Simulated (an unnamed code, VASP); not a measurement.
Two plane-wave programs on KI2

INCAR

```
SYSTEM = KI2
  PREC = Accurate
  ENCUT = 600
  EDIFF = 1E-7
  ISMEAR = 0
  SIGMA = 0.1
  LREAL = .False.
  LASPH = .True.
  NELM = 60
  ALGO = Normal
  ISIF = 3
  LWAVE = .False.
  LCHARG = .False.
  GGA = PE
  IBRION = 2
  NSW = 90
  EDIFFG = -0.04
```

Contents of KPOINTS:

```
Automatic mesh
0
Gamma
  4 4 4
  0 0 0
```

The input POSCAR:

```
KI2
1.0
    0.0000000000      4.0671221000      4.0671221000
    4.0671221000      0.0000000000      4.0671221000
    4.0671221000      4.0671221000      0.0000000000
K I
1 2
Direct
    0.7500000000      0.7500000000      0.7500000000
    0.2500000000      0.2500000000      0.2500000000
    0.5000000000      0.5000000000      0.5000000000
```

Input for the unnamed code:

```yaml
crystal:
  lattice:
    - [0.0, 4.0671221, 4.0671221]
    - [4.0671221, 0.0, 4.0671221]
    - [4.0671221, 4.0671221, 0.0]
  atoms:
    - { symbol: K, position: [0.75, 0.75, 0.75] }
    - { symbol: I, position: [0.25, 0.25, 0.25] }
    - { symbol: I, position: [0.5, 0.5, 0.5] }
basis:
  ecutwfc: 420
kpoints:
  mp_grid: { grid: [4, 4, 4] }
hamiltonian:
  xc: pbe
scf:
  occupations: { method: gaussian, width: 0.1 }
  lower_state_search: "off"
output:
  forces: true
  stress: true
  eigenvalues: true
relax:
  adjacent_minimum: "off"
  f_tol: 0.04
  max_steps: 70
  cell: { stress_tol: 0.4 }
```

Alike in both runs: task relaxation of cell and atoms; functional PBE; k mesh 4 × 4 × 4; occupations gaussian, width 0.1 eV; no spin polarisation.

```csv
,VASP,unnamed code
version,VASP 6.6.1,unnamed code
potentials or method,"VASP PAW PBE potentials, release 64 (K_sv, I)","scalar-relativistic, plane waves, PAW"
plane-wave cutoff (eV),600,420
valence electrons in the cell,23,43
```

|  | VASP | unnamed code | unnamed code less VASP |
| --- | --- | --- | --- |
| gap on the k mesh at the Fermi level, each at its own relaxed structure (eV) | none | none | - |
| relaxed volume (Å³/atom) | 52.40 | 51.02 | -1.385 |
| relaxed cell length with the largest relative difference (Å) | 6.058 | 6.004 | -0.0538 |
| energy change over the relaxation (meV/atom) | -38 | -37 | +1.0 |

A gap of «none» marks a metal or a gap that the smearing closes. The two sets of potentials don't hold the same shells in valence.

Caveats: the volume moved by over 15 % (VASP); an odd number of electrons without spin polarisation forces a metal; a magnetic or distorted state may lie lower. The runs have no spin-orbit coupling, so splittings on I are missing.

Cost of the runs:

- unnamed code: 13 s of wall time on 1 thread of an Arm Neoverse V1, started by `dft run input.yaml --threads 1 --pin off --max-ram 2560MiB --backend cpu --events-out ev --progress --plain --runs-dir out`.

Each run was timed once on a shared host, so it is rough. The unnamed code's time covers its whole relaxation, of 4 steps. The unnamed code was a development build.
